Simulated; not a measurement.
Base run

Input (lattice in Å, positions in fractions of it; a bare `kind: paw` takes the build's default datasets)
```yaml
crystal:
  lattice:
    - [0.055608, 0.048718, 5.019266]
    - [5.579954, 0.015506, 0.060001]
    - [-2.776548, 4.86882, 0.015523]
  atoms:
    - { symbol: Cs, position: [0.106611, 0.741907, 0.494412] }
    - { symbol: Cs, position: [0.54409, 0.100838, 0.178355] }
    - { symbol: Pd, position: [0.808734, 0.44659, 0.837658] }
    - { symbol: C, position: [0.452839, 0.440553, 0.85457] }
    - { symbol: C, position: [0.197992, 0.409965, 0.815273] }
kpoints:
  mp_grid: { grid: [2, 2, 2] }
hamiltonian:
  xc: hse06
  pseudopotentials: { kind: paw }
scf:
  occupations: { method: fermi_dirac, width: 0.15 }
output:
  forces: true
  stress: true
```

Method: development build, HSE06, plane waves, PAW datasets (generated soft set 1).

The cutoff used is 420 eV.

The stress includes the program's correction for the finite plane-wave basis.

It gives a pressure of 5.62 GPa and an rms force of 4.474 eV/Å, with a gap of 1.79 eV on the mesh.

What changes with the regularized exchange singularity in place of the Wigner–Seitz cut?

The pressure decreases by 0.07 GPa, the forces move by 8.2 meV/Å (rms), the gap increases by 0.01 eV, and the free energy changes by -4.36 meV/atom.

The k-mesh is coarse, so these values belong to this mesh and can lie far from the converged ones. A gap read on the mesh is an upper bound of this method's gap, since the mesh can miss a band edge. Spin–orbit coupling is left out; with heavy elements it can shift the gap and split levels by tenths of an eV.
